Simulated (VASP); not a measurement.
Runs of VASP 6.6.1 on PbSe2. The structure is trigonal, space group R3m (No. 160). The conventional cell has a = 4.006 Å, b = 4.006 Å, c = 17.013 Å, α = 90.00°, β = 90.00°, γ = 120.00°. Around Pb (site symmetry 3m) lie 6 Se at 2.91 to 2.95 Å. Around Se (site symmetry 3m) lie 3 Pb at 2.95 Å and 3 Se at 3.10 Å. Se (site symmetry 3m) is surrounded by 3 Pb at 2.91 Å and 3 Se at 3.10 Å. The cell was built by a generator and needn't be a form met in nature.

```tsv
k mesh	smearing	mesh quality	gap on the mesh (eV)	pressure (GPa)	largest force (eV/Å)
6 × 6 × 6	methfessel-paxton 0.05 eV	not flagged	none	-0.8	0.24
6 × 6 × 6	fermi-dirac 0.02 eV	not flagged	none	-0.8	0.24
8 × 8 × 1	fermi-dirac 0.02 eV	coarse	-	-1.8	(a)
6 × 6 × 6	gaussian 0.01 eV	not flagged	none	-0.8	0.23
```

Alike in all rows: task single point; level PBEsol; potentials or basis VASP PAW PBE potentials, release 64 (Pb_d, Se); no spin polarisation; cell as given; cutoff (eV) 520.

**Question.** Fill in the values left out.

**Answer.** (a) 0.93.

Caveats: some runs use coarse meshes; the PAW data sets were made with another functional, which shifts forces and pressure a little.

A k mesh can miss the band edges, and the runs leave out spin-orbit coupling on Pb, Se.

A gap of «none» marks a metal or a gap under the smearing width.

Not every run made on this cell is shown here.

Time and hardware: 4 timed runs behind this (PBEsol single point; inputs of 3 atoms) took 48 to 62 s of wall time each, on one MPI rank of Intel Xeon 6975P-C (Granite Rapids). Launch command: `mpirun -np 1 vasp_std > vasp.out`. The hosts were shared, so the times are rough.
